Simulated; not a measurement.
**ZrP (Pm-3m, relaxed from a PbO start): a single-point run**

The task is a single-point run on ZrP (Pm-3m, relaxed from a PbO start). The structure is shown as the input types it.

Program: an electronic-structure code. Level of theory: DFT PBE, scalar-relativistic, plane waves, PAW. These are calculated values, not measurements.

1 further run of the same task is left out (set aside as unsound or not needed). Runs told in other sessions of the task aren't counted.

### 1 The starting structure

Symmetry: Pm-3m, No. 221, cubic system. The conventional cell has a = 3.259 Å, b = 3.259 Å, c = 3.259 Å, α = 90.00°, β = 90.00°, γ = 90.00°. Zr (site symmetry m-3m) is surrounded by 8 P at 2.82 Å. P (site symmetry m-3m) is surrounded by 8 Zr at 2.82 Å.

As a file:

```xyz
4
Lattice="4.6099 0.0000 0.0000 0.0000 4.6099 0.0000 0.0000 0.0000 3.2573" Properties=species:S:1:pos:R:3 pbc="T T T"
Zr    2.3049    0.0000    1.6287
Zr    0.0000    2.3049    1.6287
P     0.0000    0.0000    0.0000
P     2.3049    2.3049    0.0000
```

### 2 Running it

Contents of input.yaml:

```yaml
crystal:
  lattice:
    - [4.6098703164, 0.0, 0.0]
    - [0.0, 4.6098703164, 0.0]
    - [0.0, 0.0, 3.2573252767]
  atoms:
    - { symbol: Zr, position: [0.5, 0.0, 0.5] }
    - { symbol: Zr, position: [0.0, 0.5, 0.5] }
    - { symbol: P, position: [0.0, 0.0, 0.0] }
    - { symbol: P, position: [0.5, 0.5, 0.0] }
basis:
  ecutwfc: 420
  ecutrho_ratio: 4
kpoints:
  mp_grid: { grid: [8, 8, 10] }
hamiltonian:
  xc: pbe
scf:
  occupations: { method: fixed }
  max_iter: 50
output:
  forces: true
  stress: true
```

Started as:

```bash
> dft run input.yaml --threads 2 --pin off --max-ram 2662MiB --backend cpu --events-out ev --progress --plain --runs-dir out
```

**Question.** How will this run end, and is anything wrong with its input?

This run ends as converged, with warnings (band overlap at count, metallic iterate, unresolved pair at count). Its log warns: «a fill by count may have filled part of one level: at k-index 51 the highest filled band, 14.451113 eV, and the lowest empty band, 14.451113 eV, stand 0.000e0 eV apart ...»

Look at the input: scf.occupations.method is fixed; scf.occupations.width is missing. What could go wrong: fixed occupations where they can't hold. The run converged, but that does not make its result sound.

The test: set scf.occupations.method to gaussian and scf.occupations.width to 0.05.

Of two timed runs behind this (inputs of 4 atoms), the shorter took 3.9 s of wall time and the longer 24 s, on 2 threads of Arm Neoverse V2. Among them: PBE single point, 24 s. The hosts were shared with other jobs. The program was a development build.
